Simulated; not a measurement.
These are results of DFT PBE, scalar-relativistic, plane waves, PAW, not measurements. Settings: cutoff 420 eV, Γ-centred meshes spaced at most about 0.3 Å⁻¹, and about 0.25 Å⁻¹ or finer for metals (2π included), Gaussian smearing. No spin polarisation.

These are static total energies at zero pressure.

Question: Order these relaxed structures of Sr2ZrO3 by energy, lowest first, with the energy over the lowest of them.
A.

```
Sr Zr O
1.0
     3.93698   -3.99919    0.00000
     3.93698    3.99919    0.00000
     0.00000    0.00000    7.28418
Sr Zr O
2 1 3
Direct
  0.27737 0.27737 0.50000
  0.72263 0.72263 0.50000
  0.50000 0.50000 0.00000
  0.50000 0.50000 0.26712
  0.50000 0.50000 0.73288
  0.00000 0.00000 0.50000
```

B.

```
Sr Zr O
1.0
     3.47364    0.00000    0.00000
    -1.73682    3.00826    0.00000
     0.00000    0.00000    8.69202
Sr Zr O
2 1 3
Direct
  0.33333 0.66667 0.17682
  0.66667 0.33333 0.82318
  0.00000 0.00000 0.50000
  0.33333 0.66667 0.63375
  0.66667 0.33333 0.36624
  0.00000 0.00000 0.00000
```

Answer: B (0 meV/atom), A (836 meV/atom). Forms: B P-3m1; A Cmmm. Counting O atoms around Sr and Zr (those within 1.25 times the shortest such distance or 1.15 times the sum of covalent radii; a plus sign parts nearer from farther groups): B has Sr 6, Zr 6; A has Sr 1+2, Zr 2. Both come from invented guesses.

Cells relaxed within their symmetry can be saddle points. Some structure types and database cells were kept out of the candidates from the start, so a known form may be missing.
